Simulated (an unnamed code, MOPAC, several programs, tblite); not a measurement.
**Many methods on one cell: LaBi (NiAs type)**

LaBi in the NiAs-type structure, relaxed with r2SCAN in the unnamed code, was computed with several methods. It is hexagonal, P6_3/mmc (No. 194); a = 4.655 Å, c = 8.140 Å in the conventional setting, 38.18 Å³ an atom. La has 6 Bi at 3.37 Å; Bi has 6 La at 3.37 Å. These are computed values for a spin-unpolarised cell that may be hypothetical; none is a measurement.

```yaml
crystal:
  lattice:
    - [4.65455, 0.00000, 0.00000]
    - [-2.32727, 4.03096, 0.00000]
    - [0.00000, 0.00000, 8.14049]
  atoms:
    - { symbol: La, position: [0.00000, 0.00000, 0.00000] }
    - { symbol: La, position: [0.00000, 0.00000, 0.50000] }
    - { symbol: Bi, position: [0.33333, 0.66667, 0.25000] }
    - { symbol: Bi, position: [0.66667, 0.33333, 0.75000] }
```

Gaps and times are for a single point on this cell; volume and bulk modulus come from each method's own relaxation or energy curve at fixed shape, which is too stiff where a cell has free coordinates or axes. Times are rough, from shared hosts (Arm Neoverse V2), and each method has its own mesh and cell size. A double dagger marks a value from a curve with shape and coordinates held. PM6 (MOPAC): levels, charges or heat of formation failed a check of plausibility, so no values are given. PM6 (MOPAC), PM7 (MOPAC), GFN1-xTB (tblite) treat a cluster of cells at its zone centre, which samples few k points: where these miss a band edge, the gap comes out too large for that reason alone. Gaps from k meshes are read at a limited set of points (mesh, symmetry points, PBE's band edges), so each method's own least gap may be somewhat smaller. xTB and the PM methods were fitted mostly to molecules, and can miss a solid's gap by electronvolts. d marks a direct gap, i an indirect one (no mark: not told apart), a dash a value that wasn't computed or didn't pass its checks.

| method | kind | gap (eV) | own volume (Å³/atom) | bulk modulus (GPa) | atoms computed | processor time |
| --- | --- | --- | --- | --- | --- | --- |
| light PBE (260 eV and a coarse mesh) | light plane-wave | overlap 0.40 | – | – | 4 | 1.6 s |
| GFN1-xTB (tblite) | tight binding | 0 | – | – | 36 | – |
| PBE | semilocal | overlap 0.33 | 38.31 | 45‡ | 4 | 7.1 s |
| r2SCAN | semilocal | overlap 0.12 | 38.18 | 49‡ | 4 | 15 s |
| PM6 (MOPAC) | semi-empirical | – | – | – | 36 | – |
| PM7 (MOPAC) | semi-empirical | 3.73 | 36.27‡ | 124‡ | 36 | – |

Volumes against r2SCAN's: PBE +0.3 %.

Runs without a result: GFN2-xTB (tblite) (single point), PBE/single zeta (GPAW) (single point).

With PBE and r2SCAN the bands overlap or touch, or nearly. Semilocal functionals can close a real gap, so this doesn't show a metal; small gaps of other methods may in turn close between the points read or with spin-orbit coupling, and the solid may be a semimetal.

Spin-orbit coupling is left out; in compounds of Pb, Bi, Tl or Hg it can lower a gap by up to about 1 eV, split its edges or invert the bands.
